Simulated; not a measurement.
Computed with DFT PBE, scalar-relativistic, plane waves, PAW. Settings: cutoff 420 eV, Γ-centred meshes spaced at most about 0.3 Å⁻¹, and about 0.25 Å⁻¹ or finer for metals (2π included), Gaussian smearing. No spin polarisation.

These are static total energies at zero pressure.

Problem. Order these relaxed structures of MgCd₂Te₃ by energy, lowest first, with the energy over the lowest of them.
A.

```
Mg Cd Te
1.0
     3.09796   -6.63311    0.00000
     3.09796    6.63311    0.00000
     0.00000    0.00000    4.58841
Mg Cd Te
1 2 3
Direct
  0.00000 0.00000 0.00000
  0.64478 0.35522 0.50000
  0.35522 0.64478 0.50000
  0.85909 0.14091 0.50000
  0.50000 0.50000 0.00000
  0.14091 0.85909 0.50000
```

B.

```
Mg Cd Te
1.0
     6.67993    0.00000    0.00000
    -3.33996    5.78499    0.00000
     0.00000    0.00000    4.97074
Mg Cd Te
1 2 3
Direct
  0.00000 0.00000 0.00000
  0.33333 0.66667 0.00000
  0.66667 0.33333 0.00000
  0.50000 0.00000 0.50000
  0.00000 0.50000 0.50000
  0.50000 0.50000 0.50000
```

C.

```
Mg Cd Te
1.0
     4.65891    0.00000    0.00000
    -2.32945    4.03473    0.00000
     0.00000    0.00000   11.37883
Mg Cd Te
1 2 3
Direct
  0.33333 0.66667 0.66839
  0.00000 0.00000 0.99772
  0.66667 0.33333 0.33464
  0.00000 0.00000 0.74563
  0.33333 0.66667 0.42041
  0.66667 0.33333 0.08321
```

Solution. C (0 meV/atom), A (152 meV/atom), B (823 meV/atom). Forms: C P3m1; A Cmmm; B P6/mmm. Counting Te atoms around Cd and Mg (those within 1.25 times the shortest such distance or 1.15 times the sum of covalent radii, 1.27 where that leaves under three; the shortest distance is added where it exceeds 1.18 times the sum of covalent radii): C has Mg 4, Cd 4; A has Mg 6, Cd 5; B has Mg 12 from 4.2 Å, Cd 6. All come from invented guesses. Shaken at random and relaxed again, C came back.

Spin–orbit coupling, which can matter for Te, is left out. Cells without such a test can be saddle points. Some structure types and database cells were kept out of the candidates from the start, so a known form may be missing.
